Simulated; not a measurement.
# Structure search for Cd4S

These are results of DFT PBE, scalar-relativistic, plane waves, PAW, not measurements. Settings: cutoff 420 eV, Γ-centred meshes spaced at most about 0.3 Å⁻¹, and about 0.25 Å⁻¹ or finer for metals (2π included), Gaussian smearing. No spin polarisation.

The zero of energy is the elements' standard structures at the same level; no fitted shifts are applied.

Temperature and zero-point effects are left out. Only the structures computed here compete, so a lower one can exist. The reference form of S is held partly by dispersion forces, which this level lacks.

Invented guesses were relaxed alike, and ends that match in structure were merged. ΔE counts from the first row. Coordination counts Cd atoms around S (those within 1.25 times the shortest such distance or 1.15 times the sum of covalent radii; the shortest distance is added where it is long for a bond). The ends were matched against large subsets of the Crystallography Open Database and the Materials Project, so a missing match doesn't prove that a structure is unreported.

| # | reached from | type and space group | atoms | Å³/atom | coordination | ΔE (meV/atom) | gap on mesh (eV) | in databases |
| --- | --- | --- | --- | --- | --- | --- | --- | --- |
| 1 | random cell | P4/mmm (No. 123) | 5 | 34.9 | S 4 | 0 | 0.00 | no match |
| 2 | random cell | P6/mmm (No. 191) | 5 | 31.3 | S 2 | 16 | 0.00 | no match |
| 3 | random cell | P6/mmm (No. 191) | 5 | 27.1 | S 6 from 3.0 Å | 29 | 0.00 | no match |
| 4 | Hg4Pt type (Im-3m) | Im-3m (No. 229) | 5 | 26.5 | S 8 | 60 | 0.00 | no match |

The lowest: Space group P4/mmm (No. 123), tetragonal, a = 5.309 Å, c = 6.193 Å. Cd on a site of symmetry mmm has 2 S at 2.65 Å and 4 Cd at 3.13 Å; around Cd on a site of symmetry 4mm lie 1 Cd at 2.88 Å, 4 Cd at 3.13 Å and 1 Cd at 3.31 Å; S is surrounded by 4 Cd at 2.65 Å. Its energy over the elements is +0.12 eV/atom. The separate elements lie lower, so it is unstable against them. An observed structure of this formula, if there is one, may be missing.

```xyz
5
Lattice="5.3092 0.0000 0.0000 0.0000 5.3092 0.0000 0.0000 0.0000 6.1927" Properties=species:S:1:pos:R:3 pbc="T T T"
Cd    0.0000    2.6546    3.0963
Cd    2.6546    0.0000    3.0963
Cd    0.0000    0.0000    1.4392
Cd    0.0000    0.0000    4.7534
S     2.6546    2.6546    3.0963
```

The second: Space group P6/mmm (No. 191), hexagonal, a = 5.965 Å, c = 5.074 Å. Cd on a site of symmetry mmm has 6 Cd at 2.98 Å; Cd on a site of symmetry 6/mmm has 2 S at 2.54 Å and 6 Cd at 2.98 Å; S has 2 Cd at 2.54 Å. Counting Cd atoms around S, the first has S 4 and the second has S 2. Cells relaxed within their symmetry can be saddle points.

```yaml
crystal:
  lattice:
    - [5.96522, 0.00000, 0.00000]
    - [-2.98261, 5.16604, 0.00000]
    - [0.00000, 0.00000, 5.07392]
  atoms:
    - { symbol: Cd, position: [0.50000, 0.00000, 0.00000] }
    - { symbol: Cd, position: [0.00000, 0.50000, 0.00000] }
    - { symbol: Cd, position: [0.50000, 0.50000, 0.00000] }
    - { symbol: Cd, position: [0.00000, 0.00000, 0.00000] }
    - { symbol: S, position: [0.00000, 0.00000, 0.50000] }
```

Some structure types and database cells were kept out of the candidates from the start, so a known form may be missing.
